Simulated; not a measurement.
Method: DFT PBE, scalar-relativistic, plane waves, PAW. All cells share a 420 eV cutoff and Γ-centred k meshes spaced at most about 0.3 Å⁻¹ (about 0.25 or finer for metals, 2π included). No spin polarisation in the final relaxations.

Temperature and zero-point effects are left out.

Two relaxed structures of Cu2SnO:

A.

```cif
data_structure
_symmetry_space_group_name_H-M 'P4/mmm'
_symmetry_Int_Tables_number 123
_cell_length_a 4.8479
_cell_length_b 4.8479
_cell_length_c 2.9571
_cell_angle_alpha 90.000
_cell_angle_beta 90.000
_cell_angle_gamma 90.000
_cell_volume 69.50
loop_
_atom_site_label
_atom_site_type_symbol
_atom_site_symmetry_multiplicity
_atom_site_Wyckoff_symbol
_atom_site_fract_x
_atom_site_fract_y
_atom_site_fract_z
_atom_site_occupancy
Cu1 Cu 2 e 0.50000 0.00000 0.50000 1
Sn1 Sn 1 d 0.50000 0.50000 0.50000 1
O1 O 1 b 0.00000 0.00000 0.50000 1
```

B.

```cif
data_structure
_symmetry_space_group_name_H-M 'P-6m2'
_symmetry_Int_Tables_number 187
_cell_length_a 3.1693
_cell_length_b 3.1693
_cell_length_c 6.6042
_cell_angle_alpha 90.000
_cell_angle_beta 90.000
_cell_angle_gamma 120.000
_cell_volume 57.45
loop_
_atom_site_label
_atom_site_type_symbol
_atom_site_symmetry_multiplicity
_atom_site_Wyckoff_symbol
_atom_site_fract_x
_atom_site_fract_y
_atom_site_fract_z
_atom_site_occupancy
Cu1 Cu 2 i 0.66667 0.33333 0.31226 1
Sn1 Sn 1 a 0.00000 0.00000 0.00000 1
O1 O 1 b 0.00000 0.00000 0.50000 1
```

Question: Which is lower in energy, and by how much?

Answer: B is lower, by 0.68 eV/atom. A has space group P4/mmm (No. 123), 17.4 Å³/atom and no gap on its mesh; B has space group P-6m2 (No. 187), 14.4 Å³/atom and no gap. Counting Cu or Sn atoms around O (for each partner element, those within 1.25 times its shortest distance or 1.15 times the sum of covalent radii, where it is the nearest in units of that sum or under 1.3; the shortest distance is added where it is long for a bond), A has O 4 from 2.4 Å and B has O 6. The denser one is the lower, and pressure would at first widen the difference. In A, Cu is surrounded by 2 O at 2.42 Å and 2 Sn at 2.42 Å; around Sn lie 4 Cu at 2.42 Å and 2 Sn at 2.96 Å; around O lie 4 Cu at 2.42 Å. In B, around Cu lie 3 O at 2.21 Å, 1 Cu at 2.48 Å and 3 Sn at 2.76 Å; around Sn lie 6 Cu at 2.76 Å, 6 Sn at 3.17 Å and 2 O at 3.30 Å; O has 6 Cu at 2.21 Å, 6 O at 3.17 Å and 2 Sn at 3.30 Å. Both come from invented guesses. A third cell relaxed alike, in P4/mmm, lies 74 meV/atom below the lower of the two.

No Hubbard U is applied to the 3d shell of Cu. Cells relaxed within their symmetry can be saddle points.

Timing: 3 of the runs behind this (PBE cell relaxation; inputs of 4 atoms) took 65 s to 1.7 min of wall time each, on one thread of Intel Xeon 6975P-C (Granite Rapids). Launch command: `dft run input.yaml --threads 1 --pin off --max-ram 2560MiB --backend cpu --events-out ev --progress --plain --runs-dir out`. The hosts were shared, so the times are rough. The program was a development build.
